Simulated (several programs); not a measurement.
What each method gives for HfSSe (Janus 2H monolayer)

HfSSe (Janus 2H monolayer), relaxed with r2SCAN in the unnamed code, was computed with several methods. In-plane lattice: a = 3.605 Å, b = 3.605 Å, γ = 120.0°; thickness between the outer nuclei 3.21 Å. Hf is surrounded by 3 S at 2.56 Å and 3 Se at 2.70 Å; S is surrounded by 3 Hf at 2.56 Å; Se is surrounded by 3 Hf at 2.70 Å. No spin polarisation and no zero-point or thermal motion; the cell was built from a prototype and may be hypothetical.

```
Hf S Se
1.0
     3.60462    0.00000    0.00000
    -1.80231    3.12169    0.00000
     0.00000    0.00000   31.12699
Hf S Se
1 1 1
Direct
  0.33333 0.66667 0.29148
  0.66667 0.33333 0.33959
  0.66667 0.33333 0.23634
```
Two periodic directions, a and b.

Gaps and times are for a single point on this cell. Times are rough, from shared hosts (AMD EPYC 7R13 Processor; Arm Neoverse V2; NVIDIA H100 80GB HBM3), and each method has its own mesh and cell size. PM6 (MOPAC), PM7 (MOPAC), GFN1-xTB (tblite), GFN2-xTB (tblite) treat a cluster of cells at its zone centre, which samples few k points: where these miss a band edge, the gap comes out too large for that reason alone. Gaps from k meshes are read at a limited set of points (mesh, symmetry points, PBE's band edges), so each method's own least gap may be somewhat smaller. xTB and the PM methods were fitted mostly to molecules, and can miss a solid's gap by electronvolts. Minimal bases can be far off for gaps. Times of the plane-wave ladder aren't listed, since it ran on unlike processors and cards. GLLB-SC's gap includes the derivative discontinuity. d marks a direct gap, i an indirect one (no mark: not told apart), a dash a value that wasn't computed or didn't pass its checks.

| method | kind | gap (eV) | atoms computed | processor time |
| --- | --- | --- | --- | --- |
| GFN1-xTB (tblite) | tight binding | 1.11 | cluster | – |
| GFN2-xTB (tblite) | tight binding | 0.63 | cluster | – |
| PM7 (MOPAC) | semi-empirical | 5.12 | cluster | – |
| light PBE (260 eV and a coarse mesh) | light plane-wave | 0.96 i | 3 | 5.4 s |
| PBE/single zeta (GPAW) | small basis | 0.73 i | 3 | – |
| PM6 (MOPAC) | semi-empirical | 3.17 | cluster | – |
| LDA | semilocal | 0.86 i | 3 | – |
| PBE | semilocal | 0.97 i | 3 | – |
| PBE+SOC | semilocal | 0.91 i | 3 | – |
| r2SCAN | semilocal | 1.29 i | 3 | – |
| GLLB-SC (GPAW) | model potential | 1.96 | 3 | – |
| PBE0 | hybrid | 2.44 i | 3 | – |
| r2SCAN0 | hybrid | 2.66 i | 3 | – |
| HSE06 | hybrid | 1.75 i | 3 | – |
| LC-ωPBE | hybrid | 6.22 i | 3 | – |
| HSE06+SOC | hybrid | 1.66 i | 3 | – |

Against HSE06 (1.75 eV) and with closed or daggered gaps left aside, the nearest gap at the points sampled is that of HSE06+SOC (-0.09 eV) and the farthest that of LC-ωPBE (+4.47 eV). HSE06 is only a yardstick of convenience, and nearness to it can be luck.

Only the rows marked +SOC include spin-orbit coupling.
